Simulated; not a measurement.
# Cs2PdCl6, a known structure type with other elements, at an estimated volume

```yaml
crystal:
  lattice:
    - [0.00000, 5.13035, 5.13035]
    - [5.13035, 0.00000, 5.13035]
    - [5.13035, 5.13035, 0.00000]
  atoms:
    - { symbol: Pd, position: [0.00000, 0.00000, 0.00000] }
    - { symbol: Cs, position: [0.25000, 0.25000, 0.25000] }
    - { symbol: Cs, position: [0.75000, 0.75000, 0.75000] }
    - { symbol: Cl, position: [0.77000, 0.23000, 0.23000] }
    - { symbol: Cl, position: [0.23000, 0.77000, 0.23000] }
    - { symbol: Cl, position: [0.23000, 0.77000, 0.77000] }
    - { symbol: Cl, position: [0.77000, 0.23000, 0.77000] }
    - { symbol: Cl, position: [0.23000, 0.23000, 0.77000] }
    - { symbol: Cl, position: [0.77000, 0.77000, 0.23000] }
```

Level: PBE, no spin polarisation; 420 eV; 5×5×5 Γ-centred mesh; gaussian occupations (width 0.0436 eV); the program, fixed geometry.

**Question.** Describe some of the short contacts.

**Answer.** Pd–Cl at 2.36 Å: least valence density 0.57 e/Å³ and ELF 0.38 there. Cs–Cl at 3.63 Å: least valence density 0.06 e/Å³ and ELF 0.04 there, a closed-shell (ionic or weak) contact. These are pseudo-fields; inside the PAW spheres they differ from the all-electron ones.

**Question.** Which atom feels the largest force, and which way?

**Answer.** The largest is on Cl8 (and as large on other atoms): 0.14 eV/Å, components (0.00, 0.00, -0.14). It makes 0° with the line to a nearest neighbour, Pd1 at 2.36 Å, pointing towards it.

**Question.** What is the formation energy?

**Answer.** -1.25 eV an atom against the elements' usual phases (free molecules for gases, crystals otherwise, with no correction for O₂ or N₂), so it is bound against them; other compounds may still compete. Relaxing would lower it.

**Question.** What is the character of the valence top and the conduction bottom?

**Answer.** Within 0.7 eV of the edges, the states project mainly on Cl p (88 %) below the gap and on Cl p (63 %) and Pd d (33 %) above it.

**Question.** Which element gives electrons and which takes them?

**Answer.** Bader charges in e: Cs +0.86, Pd +0.95, Cl -0.45. In the mean Pd gives up most and Cl takes most.

**Question.** What does the stress say?

**Answer.** The pressure is 0.7 GPa (compression positive), so with the atoms held at these fractions the cell would first expand.

**Question.** Is there a gap, and of what kind?

**Answer.** The gap is 1.28 eV, indirect (the least direct gap found is 1.30 eV).

Origin: a known structure type with other elements, at an estimated volume, so it need not be a known compound.

Time and hardware: the run behind this (9 atoms in its input) needed 55 s on one thread (processor not recorded). The program was a development build.
